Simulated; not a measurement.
# Mg started in the widest void in zincblende AlP, 65 atoms, charge 0

All numbers come from an electronic-structure code (PAW, plane waves, no spin–orbit coupling) at the single k point (¼, ¼, ¼) without its symmetry partners. The atoms were relaxed with PBEsol in a fixed cell; other functionals are single points on those atoms unless said otherwise. The valence top and gap of the host come from its small cell on a dense mesh, with the band extrema sought between the mesh points, lined up by the mean potential, PBEsol gap 1.45 eV, r²SCAN gap 1.92 eV.

Cell: a = 10.940 Å, b = 10.940 Å, c = 10.940 Å, α = 90.00°, β = 90.00°, γ = 90.00°.

Nearest atoms after relaxation, from the placed atom (for vacancies from the middle of the vacant sites): Al at 2.61 Å, Al at 2.62 Å, Al at 2.62 Å, Al at 2.62 Å, P at 2.69 Å, P at 2.69 Å, P at 2.69 Å, P at 2.70 Å.

Chemical potentials μ are those of reference phases of the elements at zero temperature by the same functional (the usual solids, diamond for C, grey Sn, and the molecules H2, N2, O2, F2, Cl2, Br2 and S8).

| functional | E(defect) − E(host) − Σ nμ + q·E_VBM (eV) | monopole (eV) | alignment (eV) | formation energy at E_F = VBM (eV) | moment (μB) | wall time, shared host |
| --- | --- | --- | --- | --- | --- | --- |
| PBEsol | 2.51 | 0.00 | 0.00 | 2.51 | 0.0 | 3.9 s on NVIDIA GB200 (relaxation) |

Task: Estimate the formation energy and moment that r²SCAN gives on these atoms.

Result: 3.30 eV at E_F = VBM, moment 0.0 μB.

r²SCAN one-electron levels near the gap (the ten most localised at most), from the host's valence top:

| level (eV) | spin | filling | atoms sharing it | element of the atom with most weight |
| --- | --- | --- | --- | --- |
| -0.18 | up | 1.00 | 49.9 | spread |
| -0.18 | up | 1.00 | 49.9 | spread |
| -0.18 | down | 1.00 | 49.9 | spread |
| -0.18 | down | 1.00 | 49.9 | spread |
| 2.12 | up | 1.00 | 49.6 | spread |
| 2.12 | down | 1.00 | 49.6 | spread |

All elements are taken at their own reference at once; growth conditions shift these energies, within the limits that competing phases set.

One k point and a cell of this size can leave errors of several tenths of an eV in such numbers.
